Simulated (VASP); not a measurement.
# BH₃: convergence, excitations by TDDFT

BH₃, molecule in box, 4 atoms in the cell. PBE, TDDFT by the Casida equation; PAW potentials B, H (PBE set). VASP 6.6.1.

Wanted: first excitation within 0.05 eV.

Kernel: local xc kernel.

POSCAR of the starting run:
```
BH3
1.0
   10.9000000000      0.0000000000      0.0000000000
    0.0000000000     10.9000000000      0.0000000000
    0.0000000000      0.0000000000     10.9000000000
B H
1 3
Direct
    0.5000022959      0.4999977067      0.4999954108
    0.5888371555      0.5364013791      0.5526467897
    0.4733876142      0.3938784360      0.5044082576
    0.4377729344      0.5697224782      0.4429495420
```

The series start from Conduction bands in the pairs: 36; Valence bands in the pairs: 3; Vacuum around the molecule (Å): 9; Plane-wave cutoff (eV): 320. Each series keeps the choices made before it, and each single choice may use up half of a tolerance. Times cover all steps of a run.

## Conduction bands in the pairs

| Conduction bands in the pairs | First excitation (eV) | Time (s) |
|---|---|---|
| 4 | 5.739 | 11 |
| 12 | 5.737 | 11 |
| 24 | 5.735 | 11 |
| 36 | 5.734 | 11 |
| 60 | 5.732 | 13 |
| 100 (reference) | 5.727 | 18 |

Chosen: 4, the loosest value from which every tighter one stays within half of the tolerance.

## Valence bands in the pairs

| Valence bands in the pairs | First excitation (eV) | Time (s) |
|---|---|---|
| 1 | 5.739 | 11 |
| 3 (reference) | 5.739 | 11 |

Chosen: 1.

## Vacuum around the molecule (Å)

| Vacuum around the molecule (Å) | First excitation (eV) | Time (s) |
|---|---|---|
| 6 | 5.747 | 4.6 |
| 9 | 5.739 | 11 |
| 12 (reference) | 5.742 | 33 |

Chosen: 6.

## Plane-wave cutoff (eV)

| Plane-wave cutoff (eV) | First excitation (eV) | Time (s) |
|---|---|---|
| 230 | 5.637 | 3.7 |
| 280 | 5.740 | 4.7 |
| 320 | 5.747 | 4.6 |
| 390 (reference) | 5.763 | 6.4 |

Chosen: 280.

## All choices together

| Input | First excitation (eV) | Time (s) |
|---|---|---|
| one pair of orbitals (naive) | 5.739 | 11 |
| chosen settings | 5.740 | 4.7 |
| reference settings throughout | 5.735 | 74 |

The tolerance is met.

## The input

INCAR.step1:
```
  PREC = Accurate
  ENCUT = 280
  ISMEAR = 0
  SIGMA = 0.02
  EDIFF = 1E-7
  LASPH = T
  LWAVE = T
  LCHARG = F
  LOPTICS = T
  ALGO = Normal
  NBANDS = 43
  NEDOS = 2000
  CSHIFT = 0.1
  GGA = PE
```

INCAR.step2:
```
  PREC = Accurate
  ENCUT = 280
  ISMEAR = 0
  SIGMA = 0.02
  EDIFF = 1E-7
  LASPH = T
  LWAVE = F
  LCHARG = F
  ALGO = TDHF
  NBANDS = 44
  NBANDSO = 1
  NBANDSV = 4
  IBSE = 2
  NBSEEIG = 6
  LHARTREE = T
  LADDER = F
  LFXC = T
  ENCUTGW = 150
  GGA = PE
  PRECFOCK = Fast
  ANTIRES = 0
  OMEGAMAX = 25
  CSHIFT = 0.15
  NOMEGA = 1000
  ISTART = 1
```

KPOINTS:
```
k-points
0
Gamma
  1 1 1
```

POSCAR:
```
BH3
1.0
    7.9000000000      0.0000000000      0.0000000000
    0.0000000000      7.9000000000      0.0000000000
    0.0000000000      0.0000000000      7.9000000000
B H
1 3
Direct
    0.5000031677      0.4999968358      0.4999936680
    0.6225727842      0.5502246877      0.5726392415
    0.4632816449      0.3535791079      0.5060822794
    0.4141424032      0.5961993687      0.4212848111
```

Commands (each step's output is kept before the next begins):
```
cat potpaw_PBE.64/B/POTCAR potpaw_PBE.64/H/POTCAR > POTCAR
cp INCAR.step1 INCAR
mpirun -np 4 vasp_gam > vasp.out
cp INCAR.step2 INCAR
mpirun -np 4 vasp_gam > vasp.out
```

The naive input happens to agree within the tolerance here, in 11 s.

The chosen input took VASP 6.6.1 4.7 s on 4 cores (Intel Xeon Platinum 8488C (Sapphire Rapids)), a shared host.
